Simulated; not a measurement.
TlBr (CsCl type), relaxed with r2SCAN: it is cubic, Pm-3m (No. 221); a = 3.995 Å in the conventional setting, 31.88 Å³ an atom. Around Tl lie 8 Br at 3.46 Å; around Br lie 8 Tl at 3.46 Å. The cell was then strained (x, y and z are the cube axes), with the atoms relaxed again; stress is positive in compression. The values are computed, spin-unpolarised, and not measurements.

- Uniaxial +0.91 % along x, other directions held: r2SCAN's stress changes by -0.38 GPa along the strain and -0.14 GPa across it.
- Isotropic -0.96 % on every length: the pressure changes by +0.77 GPa, and the HSE06 gap (X) goes from 2.581 to 2.488 eV.
- Uniaxial strain of -0.56 % along [111], atoms relaxed: the xy stress changes by +0.035 GPa.

**Question.** Estimate C₁₁, C₁₂ and the bulk modulus from the uniaxial step.

**Answer.** With compression positive, C₁₁ ≈ −Δσ∥/ε = (+0.38)/(+0.0091) = 42 GPa and C₁₂ ≈ (+0.14)/(+0.0091) = 15 GPa; B = (C₁₁ + 2C₁₂)/3 = 24 GPa. A one-sided step carries third-order terms: it reads low by some per cent.

**Question.** What bulk modulus does the isotropic step give?

**Answer.** Δ ln V = 3 ln(0.9904) = -0.0289, so B ≈ −ΔP/Δ ln V = 27 GPa, against 24 GPa from C₁₁ and C₁₂; one-sided steps of finite size carry third-order terms.

**Question.** Give the volume deformation potential of that gap and its pressure coefficient.

**Answer.** a_V = ΔE_g/Δ ln V = (-0.093)/(-0.0289) = +3.21 eV; dE_g/dP = −a_V/B = -121 meV/GPa, with HSE06's gap and r2SCAN's modulus.

**Question.** Estimate C₄₄.

**Answer.** A strain ε along [111] has ε_xy = ε/3 = -0.00187, an engineering shear of 2ε/3, so C₄₄ ≈ −Δσ_xy/(2ε/3) = 9 GPa, atoms relaxed.

Spin-orbit coupling is left out; in compounds of Pb, Bi, Tl or Hg it can lower a gap by up to about 1 eV, split its edges or invert the bands.

Where an edge lies off the special points, it is a point of the mesh or the k point where a search put PBE's edge or least direct gap, reused for the other functionals, whose own edges may lie a little apart.

The meshes of the hybrids are coarse, so their gaps aren't converged to the digits shown.

Wall time of the runs with 2 atoms in the input: PBE band structure, 1.5 s on 2 threads; r2SCAN single point (4 runs), 1.2 to 4.7 s each on 2 to 4 threads; r2SCAN relaxation, 6.1 s on 2 threads; PBE relaxation, 8.4 s on 2 threads; HSE06 single point (2 runs), 13 to 22 s each on 2 to 4 threads. They ran on Arm Neoverse V1 (where recorded). This isn't a like-for-like benchmark. Some hosts were shared with other jobs. The program was a development build.
